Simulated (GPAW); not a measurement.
A run of GPAW 26.7.0 is set up as follows.

File run.py:

```python
from ase.dft.bandgap import bandgap
from ase.io import read, write
from gpaw import GPAW, PW

atoms = read('POSCAR')

calc = GPAW(mode=PW(800),
            xc='TB09',
            kpts={'size': (6, 6, 4), 'gamma': True},
            occupations={'name': 'fermi-dirac', 'width': 0.05},
            nbands=33,
            convergence={'density': 1e-05, 'energy': 1e-05},
            eigensolver='cg',
            maxiter=150,
            txt='gpaw.txt')
atoms.calc = calc
energy = atoms.get_potential_energy()
calc.write('gs.gpw')
write('result.traj', atoms)
print('Fermi level:', round(calc.get_fermi_level(), 4), 'eV')
print(f'Gap: {bandgap(calc)[0]:.4f} eV, direct: {bandgap(calc, direct=True)[0]:.4f} eV')
```

POSCAR

```
CuO
1.0
    3.1795331014      0.0000000000      0.0000000000
   -1.5897665507      2.7535564380      0.0000000000
    0.0000000000      0.0000000000      4.4314907300
Cu O
2 2
Direct
    0.0000000000      0.0000000000      0.0000000000
    0.0000000000      0.0000000000      0.5000000000
    0.3333333333      0.6666666667      0.2500000000
    0.6666666667      0.3333333333      0.7500000000
```

Potentials or basis: GPAW PAW data sets for LDA (gpaw-data 1.2.1), pw.

The run is started by

```sh
$ OMP_NUM_THREADS=1 python run.py
```

(1) Predict the band gap on the k mesh.

## Answers

(1) none (metal or under the smearing width).

Caveat: the k mesh is coarse (spacing up to 0.38 Å⁻¹), so the values aren't converged; a model potential gives levels but no total energy; the run has no spin polarisation; semilocal functionals often make such compounds metallic where correlation or magnetic order opens a gap, which also shifts bond lengths.

Time and hardware: the TB-mBJ single point behind this (4 atoms in its input) took 5.9 min of wall time on one thread of AMD EPYC 7R43 (Zen 3). The host was shared with other jobs, which can slow a run.
